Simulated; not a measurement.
The system is ZrB.

```
CELL_PARAMETERS angstrom
3.30629 0.00000 0.00000
0.00000 3.35484 0.00000
0.00000 0.00000 2.94334
ATOMIC_POSITIONS crystal
Zr 0.00000 0.50000 0.14302
B 0.50000 0.00000 0.76847
```

The cell was built by a generator and needn't be a form met in nature.

- Program: an electronic-structure code
- Task: relaxation of cell and atoms
- Functional: HSE06
- Potentials or basis: built-in PAW
- Cutoff: 420 eV (not typed: the program's choice for these potentials)
- k mesh: 4 × 4 × 5
- Occupations: fermi-dirac, width 0.05 eV
- Spin: no spin polarisation

At the start: volume 16.32 Å³/atom.

**Question.** Where does the relaxation end?

**Answer.** It ends after 14 steps and the volume is 13.43 Å³/atom (-17.7 %); space group Pmmm (No. 47, to 0.05 Å).

The path:
| step | energy change (eV) | largest force (eV/Å) | volume (Å³) |
| --- | --- | --- | --- |
| 1 | 0.0000 | 0.2316 | 32.65 |
| 2 | -0.3010 | 0.5122 | 28.78 |
| 3 | -0.4568 | 0.6697 | 27.20 |
| 4 | -0.5942 | 0.3962 | 26.46 |
| 5 | -0.6191 | 0.0257 | 26.87 |
| 6 | -0.6298 | 0.0023 | 26.92 |
| 7 | -0.6521 | 0.0155 | 26.86 |
| 8 | -0.6578 | 0.0090 | 26.76 |
| 9 | -0.6584 | 0.0003 | 26.87 |
| 10 | -0.6584 | 0.0007 | 26.86 |
| 11 | -0.6584 | 0.0005 | 26.86 |
| 12 | -0.6574 | 0.0005 | 26.86 |
| 13 | -0.6574 | 0.0001 | 26.85 |
| 14 | -0.6574 | 0.0001 | 26.85 |

Final structure:
```
Zr B
1.0
     2.73131    0.00000    0.00000
     0.00000    3.30084    0.00000
     0.00000    0.00000    2.97857
Zr B
1 1
Direct
  0.00000 0.50000 0.20575
  0.50000 0.00000 0.70574
```

Caveat: the k mesh is coarse (spacing up to 0.48 Å⁻¹), so the values aren't converged, least of all with exact exchange; the volume moved by over 15 %; the plane-wave basis is chosen anew once the cell has moved, so the energies of steps on either side of that aren't comparable; the PAW data sets come from PBE, with cores solved anew for the run's functional, which leaves a small shift of forces and pressure.

Cost: the HSE06 cell relaxation behind this (2 atoms in its input) took 1.8 min of wall time on one NVIDIA H100 GPU, with 2 threads of AMD EPYC 7R13 (Zen 3). The host was shared, so the time is rough. The program was a development build.
